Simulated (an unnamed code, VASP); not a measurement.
**MgSe in VASP and in the unnamed code**

```
CELL_PARAMETERS angstrom
0.00000 2.94712 2.94712
2.94712 0.00000 2.94712
2.94712 2.94712 0.00000
ATOMIC_POSITIONS crystal
Mg 0.00000 0.00000 0.00000
Se 0.25000 0.25000 0.25000
```

Change from the starting cell: volume scaled by 0.95.

Alike in both runs: task single point; functional PBE; k mesh 10 × 10 × 10; occupations fermi-dirac, width 0.03 eV; no spin polarisation.

```csv
,VASP,unnamed code
version,VASP 6.6.1,unnamed code
potentials or method,"VASP PAW PBE potentials, release 64 (Mg, Se), cutoff 520 eV","all-electron LAPW, scalar-relativistic"
```

```csv
,VASP,unnamed code,unnamed code less VASP
gap on the k mesh at the Fermi level (eV),2.76,2.76,+0.002
pressure (GPa),2.5,2.5,+0.04
```

The unnamed code ran all-electron here, so the differences hold the error of VASP's frozen core and of both bases.

Cost of the runs:

- unnamed code: 14 s of wall time on 1 thread of an Arm Neoverse V2, started by `dft run input.yaml --threads 1 --pin off --max-ram 2048MiB --backend cpu --events-out ev --progress --plain --runs-dir out`.

Each run was timed once on a shared host, so it is rough. A time includes anything else that the run computed. The unnamed code was a development build. These times show the scale of the cost.
